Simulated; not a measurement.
## Structure search for Ga2GeO3

These are results of an electronic-structure code, DFT PBE, scalar-relativistic, plane waves, PAW, not measurements. All cells share a 420 eV cutoff and Γ-centred k meshes spaced at most about 0.3 Å⁻¹ (about 0.25 or finer for metals, 2π included). No spin polarisation.

Formation energies are uncorrected and refer to the elements' standard structures at the same level (O₂ as a molecule).

These are static total energies at zero pressure. Only the structures computed here compete, so a lower one can exist. Weakly bound directions are ill-defined at this level, which has no dispersion term (Cmmm, P4/mmm), and this can change margins and order among such cells.

Invented guesses were relaxed alike, and ends that match in structure were merged. ΔE counts from the first row. Coordination counts O atoms around Ga and Ge (those within 1.25 times the shortest such distance or 1.15 times the sum of covalent radii; a plus sign parts nearer from farther groups; the shortest distance is added where it is long for a bond). The ends were matched against large subsets of the Crystallography Open Database and the Materials Project, so a missing match doesn't prove that a structure is unreported.

```csv
#,reached from,type and space group,atoms,Å³/atom,coordination,ΔE (meV/atom),gap on mesh (eV),in databases
1,random cell,P6/mmm (No. 191),6,12.2,"Ga 6, Ge 6 from 2.8 Å",0,0.00,no match
2,Li2CeO3 type (Cmmm),Cmmm (No. 65),6,14.5,"Ga 1+2, Ge 2+4",67,0.00,no match
3,Zr2CuSb3 type (P-4m2),P-4m2 (No. 115),6,12.1,"Ga 5, Ge 4",78,0.00,no match
4,Ce2AlFe3 type (R-3m),R-3m (No. 166),6,13.1,"Ga 3, Ge 6",97,0.00,no match
5,YCo3Ni2 type (P6/mmm),P6/mmm (No. 191),6,12.2,"Ga 6, Ge 12 from 3.1 Å",119,0.00,no match
6,random cell,P4/mmm (No. 123),6,18.0,"Ga 1, Ge 4 from 2.2 Å",767,0.00,no match
```

The lowest: Space group P6/mmm (No. 191), hexagonal, a = 5.506 Å, c = 2.789 Å. Ga has 6 O at 2.11 Å; Ge has 6 O at 2.75 Å and 2 Ge at 2.79 Å; O has 4 Ga at 2.11 Å, 2 Ge at 2.75 Å and 6 O at 2.75–2.79 Å. Its energy over the elements is −0.89 eV/atom. Whether it is stable depends on the other phases of the system, which aren't compared here. An observed structure of this formula, if there is one, may be missing.

Space group P6/mmm (No. 191). a = 5.506 Å, b = 5.506 Å, c = 2.789 Å, α = 90.00°, β = 90.00°, γ = 120.00°
```
atom  site  symmetry       x       y       z
  Ga    2c      -6m2  0.3333  0.6667  0.0000
  Ge    1b     6/mmm  0.0000  0.0000  0.5000
   O    3g       mmm  0.5000  0.0000  0.5000
```

The second: Space group Cmmm (No. 65), orthorhombic, a = 4.365 Å, b = 8.988 Å, c = 4.438 Å. Around Ga lie 1 O at 1.87 Å, 2 O at 2.20 Å, 1 Ga at 2.35 Å and 2 O at 2.51 Å; Ge has 2 O at 2.18 Å and 4 O at 2.65 Å; O on a site of symmetry m2m is surrounded by 1 Ga at 1.87 Å, 2 Ga at 2.20 Å and 2 Ge at 2.65 Å; O on a site of symmetry mmm is surrounded by 2 Ge at 2.18 Å and 4 Ga at 2.51 Å. Counting O atoms around Ga and Ge, the first has Ga 6, Ge 6 from 2.8 Å and the second has Ga 1+2, Ge 2+4. Cells relaxed within their symmetry can be saddle points. Some candidate types were left out of the draw beforehand, so a known form may be missing.
